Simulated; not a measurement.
# BeH2 (P6_422) at 2 levels of theory

One geometry, relaxed with PBE; plane waves with PAW potentials, scalar-relativistic. No spin polarisation. Gaps are the least over mesh and band path; pressure is positive in compression.

```cif
data_structure
_symmetry_space_group_name_H-M 'P6_422'
_symmetry_Int_Tables_number 181
_cell_length_a 4.3769
_cell_length_b 4.3769
_cell_length_c 4.7185
_cell_angle_alpha 90.000
_cell_angle_beta 90.000
_cell_angle_gamma 120.000
_cell_volume 78.28
loop_
_atom_site_label
_atom_site_type_symbol
_atom_site_symmetry_multiplicity
_atom_site_Wyckoff_symbol
_atom_site_fract_x
_atom_site_fract_y
_atom_site_fract_z
_atom_site_occupancy
Be1 Be 3 c 0.00000 0.50000 0.33333 1
H1 H 6 j 0.80776 0.61553 0.50000 1
```

```csv
level,cutoff (eV),k mesh,gap (eV),pressure (GPa)
PBE,420,6×6×6,6.00,0.0
```

**Question.** What comes out on the same cell with r2SCAN?

**Answer.**
| level | cutoff (eV) | k mesh | gap (eV) | pressure (GPa) |
| --- | --- | --- | --- | --- |
| r2SCAN | 500 | 6×6×6 | 6.46 | -0.9 |

The cell was found from a structure generator's guess, not taken from experiment.

Wall-clock times with 9 atoms in the input, where recorded: PBE cell relaxation, 3.1 s; PBE single point, 26 s; r2SCAN single point, 37 s. They ran on 4 threads of Arm Neoverse V1. The times give a sense of scale, and aren't a controlled comparison. The hosts were shared with other jobs. The program was a development build.
